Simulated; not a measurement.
Input

```yaml
crystal:
  lattice:
    - [3.6463935734, 0.0, 0.0]
    - [-1.8231967867, 3.1578694667, 0.0]
    - [0.0, 0.0, 11.7138947142]
  atoms:
    - { symbol: Nd, position: [0.0, 0.0, 0.0], spin: 3.855 }
    - { symbol: Nd, position: [0.0, 0.0, 0.5], spin: 3.874 }
    - { symbol: Nd, position: [0.3333333333, 0.6666666667, 0.75], spin: 3.825 }
    - { symbol: Nd, position: [0.6666666667, 0.3333333333, 0.25], spin: 3.825 }
hamiltonian:
  xc: rpbe
  pseudopotentials:
    kind: paw
    paw:
      Nd: "pseudopotentials/Nd.paw"
basis:
  ecutwfc: 420
  fft_grid_basis: typed
kpoints:
  mp_grid: { grid: [13, 13, 4], shift: [0, 0, 0] }
magnetization:
  spin_polarized: true
scf:
  occupations: { method: fermi_dirac, width: 0.05 }
output:
  stress: true
```

Terminal output

```
band count auto-derived: 59 (N_el = 56.0; filled up to band 28; 43 by the electrons, moments and atoms)
Engine: dft, aarch64-unknown-linux-gnu
Pseudopotentials: kind: paw
Pseudopotential: Nd, paw, valence charge 14, recommended cutoff 420 eV (normal) 
Functional definition: RPBE
  parameter kappa = 0.804
  parameter beta = 0.06672455060314922
  exchange = rpbe_x(kappa = kappa, mu = beta*pi^2/3)
  correlation = pbe_c(beta = beta)
Crystal: 4 atoms, lattice volume = 134.884 Å³
Basis set: ecut = 420 eV, 2607 PW (Γ)
Bands: 59, of which v1, the nominal top of the filled ones, is band 28 counted from 1 (27 counted from 0)
Symmetry: 12 space group operations
Space group: P-3m1 (ITA 164), of the structure as read, at distance tolerance 5.1e-5 Å
Magnetic group: BNS 164.85 (UNI 1315), of the structure as read, at distance tolerance 5.1e-5 Å
k-points: 77 of 676
Non-local potential: Nd, projectors of the file, l = 0: 3, l = 1: 2, l = 2: 2, l = 3: 3
PAW form: soft (Blöchl's): semilocal exchange-correlation on the pseudo side does not see the compensation charge
PAW frozen core: Nd, regenerated for the run's functional, and the local potential with it (the file was generated under x = pbe(κ = 0.804, μ = 0.2195149727645171), c = pbe(β = 0.06672455060314922))
PAW one-centre angular grid: Nd, 590 points (default); XC on 64 Gauss nodes
Initial density: superposition of atomic densities (chi_scale 0.1, normalization cell)
Starting moments: Σ|m| = 15.379 μB on 4 of 4 sites
Initial wavefunctions: pseudopotential atomic-orbital guess
Functional: x = rpbe, c = pbe(β = 0.06672455060314922)
iter 1 solved again at ethr=3.00e-4 eV; its pass at ethr=3.10e-3 eV (dr2=1.68e-1 eV) is discarded
SCF iter   1: F=—  HF=-29359.610554 eV  |F-HF|=—  |Δ(HF+E_count)|=         —  Δρ=5.23e-2 (↑5.14e-2 ↓5.23e-2)  dr2=1.70e-1  dr2_m=3.26e0  M=15.254 μB ∫|m|=15.254 μB  β_m=0.30  ethr=3.00e-4  ⟨swp⟩=1.7  Hψ=41143  notcnv=0
Mixer restart at iter 1: flushing history
spin=Collinear: Kerker preconditioning applied to the charge; magnetization (m = ρ↑ − ρ↓) channel mixes plain (no charge-response kernel on spin).
SCF iter   2: F=—  HF=-29361.183793 eV  |F-HF|=—  |Δ(HF+E_count)|=         —  Δρ=4.00e-2 (↑4.00e-2 ↓3.70e-2)  dr2=5.13e-2  dr2_m=1.79e0  M=15.440 μB ∫|m|=15.440 μB  β_m=0.30  ethr=3.00e-4  ⟨swp⟩=2.0  Hψ=16503  notcnv=0
...
Free energy (F): -29364.311474 eV
Harris-Foulkes:  -29364.311474 eV  (|F-HF|=6.28e-8)
Internal energy: -29364.207972 eV  (E = F + TS)
E sigma→0 (E₀):  -29364.259723 eV
Entropy (-TS):   -0.103502 eV (-25.875 meV/atom)
Fermi energy:    12.325973 eV
--- Per-component energies (eV) ---
  E_band       = -47.051157
  E_kinetic    = 1431.300115
  E_local      = -2995.230543  (includes V_loc(G=0)·N_el)
  E_nonlocal   = 211.366922
  E_hartree    = 1191.393032
  E_xc         = -893.563994
  E_vxc        = -962.040343  (∫ρ·V_xc dr)
  E_paw        = -23263.020194  (= ΣΔE_a)
  E_vpaw       = -115.240644  (= ΣTr[D̂ρ^β])
  E_aug_tail   = -0.000001  (compensation charges beyond the density's cutoff)
  E_ewald      = -5046.048605
  E_core_change = -0.404705  (= ΣΔE_core)
  E_smearing   = -0.103502  (= −TS)
  E_closure    = 0.000000  (closes the sum)
  Σ components = -29364.311474   (vs F -29364.311474, Δ=0.00e0)
--- Stress (GPa, compression-positive) ---
        2.925163       0.000000      -0.000000
        0.000000       2.925163      -0.000000
       -0.000000       0.000000       2.586160
  P = ⅓ Tr σ = 2.8122 GPa (28.122 kbar)
--- Band table (eV; the first three rows and the last of 154) ---
  k-point 0 ↑: bands = ["-25.0825", "-25.0301", "-24.9619", "-24.9078", "-6.9793", "-6.3952", "-6.3674", "-5.8897", "-5.8897", "-5.8364", "-5.8364", "-5.7533", "-5.7533", "-5.7085", "-5.6980", "-5.6980", "8.2130", "9.6475", "9.7510", "10.1527", "11.7949", "11.7949", "11.8529", "11.8529", "11.9162", "11.9162", "12.0281", "12.0281", "12.0421", "12.0501", "12.0590", "12.1104", "12.2058", "12.2061", "12.2506", "12.3950", "12.4170", "12.5785", "12.5785", "12.6008", "12.6008", "12.7102", "12.7204", "12.7874", "12.7874", "12.9099", "12.9175", "12.9175", "13.5011", "13.6662", "13.6800", "13.6800", "13.6977", "13.6977", "14.0179", "14.3230", "14.3230", "14.3698", "14.3698"]
  k-point 1 ↑: bands = ["-25.0771", "-25.0417", "-24.9500", "-24.9136", "-6.9359", "-6.6179", "-6.1339", "-5.8840", "-5.8840", "-5.8478", "-5.8478", "-5.7630", "-5.7416", "-5.7416", "-5.7040", "-5.7040", "8.3371", "9.1843", "10.0446", "10.1621", "11.7945", "11.7945", "11.8518", "11.8518", "11.9208", "11.9208", "12.0247", "12.0247", "12.0501", "12.0590", "12.0631", "12.1224", "12.2059", "12.2061", "12.3416", "12.4004", "12.4147", "12.5790", "12.5790", "12.5951", "12.5951", "12.6886", "12.7318", "12.8019", "12.8019", "12.8919", "12.8919", "12.8953", "13.5964", "13.7238", "13.7481", "13.7481", "13.7649", "13.7649", "13.9541", "14.2241", "14.2241", "14.2717", "14.2717"]
  k-point 2 ↑: bands = ["-25.0641", "-25.0596", "-24.9300", "-24.9286", "-6.8115", "-6.8096", "-5.9171", "-5.9128", "-5.8687", "-5.8687", "-5.8678", "-5.8678", "-5.7208", "-5.7208", "-5.7202", "-5.7202", "8.6843", "8.6874", "10.1574", "10.1614", "11.7941", "11.7941", "11.8509", "11.8509", "11.9256", "11.9256", "12.0210", "12.0210", "12.0502", "12.0590", "12.0918", "12.1160", "12.2060", "12.2060", "12.3937", "12.3941", "12.5362", "12.5801", "12.5801", "12.5888", "12.5888", "12.6001", "12.7566", "12.8386", "12.8386", "12.8451", "12.8451", "12.8756", "13.7754", "13.8199", "13.8493", "13.8493", "13.8708", "13.8708", "13.9746", "13.9974", "14.1022", "14.1022", "14.1305"]
  k-point 76 ↓: bands = ["-23.2521", "-23.2327", "-23.1889", "-23.1887", "-5.3759", "-5.3685", "-5.2920", "-5.2777", "-5.1163", "-5.1097", "-5.0085", "-5.0061", "-4.7169", "-4.7063", "-4.6448", "-4.6317", "11.9029", "11.9141", "12.6682", "12.7106", "12.7712", "12.7970", "13.1506", "13.1508", "13.8856", "13.9175", "13.9678", "13.9909", "14.3016", "14.3029", "14.3885", "14.4406", "14.4432", "14.4784", "14.5343", "14.5596", "14.6000", "14.6143", "14.6522", "14.6881", "14.7066", "14.7186", "14.7726", "14.7840", "14.8546", "14.8746", "14.8889", "14.9287", "14.9310", "14.9656", "14.9868", "15.0178", "15.0996", "15.1426", "15.1465", "15.2629", "16.2110", "16.2114", "17.1334"]
Error: SIGTERM received: cancelled ahead of the end of the searches for a lower state and the checks behind the self-consistent cycle: the result that stood is reported, with what was made of it, and may lie above the state on which the run would have ended. A resume of goes on from the state saved last, or from a result that was left at `state.next`, and makes the searches and checks that nothing else bars: give the resume the same folder of runs
Name the folder of runs with --runs-dir
```

The run was cut off at its time limit.

With an open f shell the SCF can settle in more than one state.
